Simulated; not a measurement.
Method: PBEsol, no spin polarisation; PAW, plane waves to 420 eV, 3×3×3 (shifted by 0, 0.5, 0.5 steps) mesh, fermi-dirac occupations (width 0.1 eV), atoms fixed.

Computed maps in the lattice plane spanned by a (left to right, 8.01 Å, 24 points from zero) and b (bottom to top, 8.33 Å, 25 points from zero), 63° apart, at height 0.376 along c. The fields are smooth PAW ones with compensation charges, not the true ones near nuclei.

Valence density. Digits on a logarithmic scale: 0 up to 0.03 e/Å³, each further digit a factor of 1.6, 9 from 1.3 e/Å³ up:
```
421123566654211246899996
642124578876431235799998
753224679998643234699999
753223579999864224579999
754223469999975323457888
653222357999976433345666
443211245788875433334455
322111234566665433333333
111111222345554433333222
001122222233333344444321
000123443322223345665431
100134555432222356777643
211235677654322357899864
422235799976432357999986
543345799997543346899997
654445799999753345799998
765555689999764334679998
666765568999864323457887
556787556788764322345666
445677644566654322223344
233566543344433222222222
112345443222222223333211
000123332211011234554321
100123343311001245676643
310023455432100246789865
```

ELF. Ten even steps from '0' (0.02) to '9' (0.82):
```
840026899998400279985799
971027999999840159982169
994016898679983028995139
996115898327997115999669
997203899514998301599999
986201699966899500048999
874100279998998510002688
542000026888887410000145
211000002467765210000001
000012211123432122321000
000146764211111146887530
100268998741000268999984
300269999985200378999997
510158999998620279964798
731138985489851169951279
831126983038973148983269
831112797237995116999789
832221389878997202799999
731332148999997200268998
521233214889986200013567
211122211367763100100012
001111111112321013442100
000011111000000137898620
100011233210000268999985
510024688763000279999999
```

Q: The cell is Lu2CdSe4. Which atoms lie within 0.2 Å of this plane, and where (fractions of a and b)?

A: Se at (0.38, 0.35), Se at (0.85, 0.39), Se at (0.41, 0.81), Se at (0.87, 0.90). The whole cell:
```xyz
14
Lattice="-0.0705 5.7047 5.6259 5.9842 -0.2353 5.7908 5.8215 5.7068 -0.0726" Properties=species:S:1:pos:R:3 pbc="T T T"
Se    4.2658    4.2266    4.1422
Se   10.0275    7.0620    6.8973
Se    7.2025    6.9096    4.4666
Se    7.1510    9.8449    6.5865
Se    4.4996    6.9338    6.9719
Se   10.5117    9.6111    9.7510
Se    7.1399    4.3716    6.9632
Se    7.5499    6.9117   10.0675
Lu    6.9501    7.1257    7.4028
Lu    7.3476    4.1102    4.1764
Lu    4.0489    4.2756    7.2494
Lu    4.4085    6.9146    3.9882
Cd    5.6724   11.2366    5.5538
Cd    2.9764    2.5107    2.7319
```

Origin: a known structure type with other elements, at an estimated volume, so it need not be a known compound. Caveats: atoms or cell far from equilibrium.

Run time: the run behind this (14 atoms in its input) took 5.5 min of wall time on one thread (processor not recorded). The program was a development build.
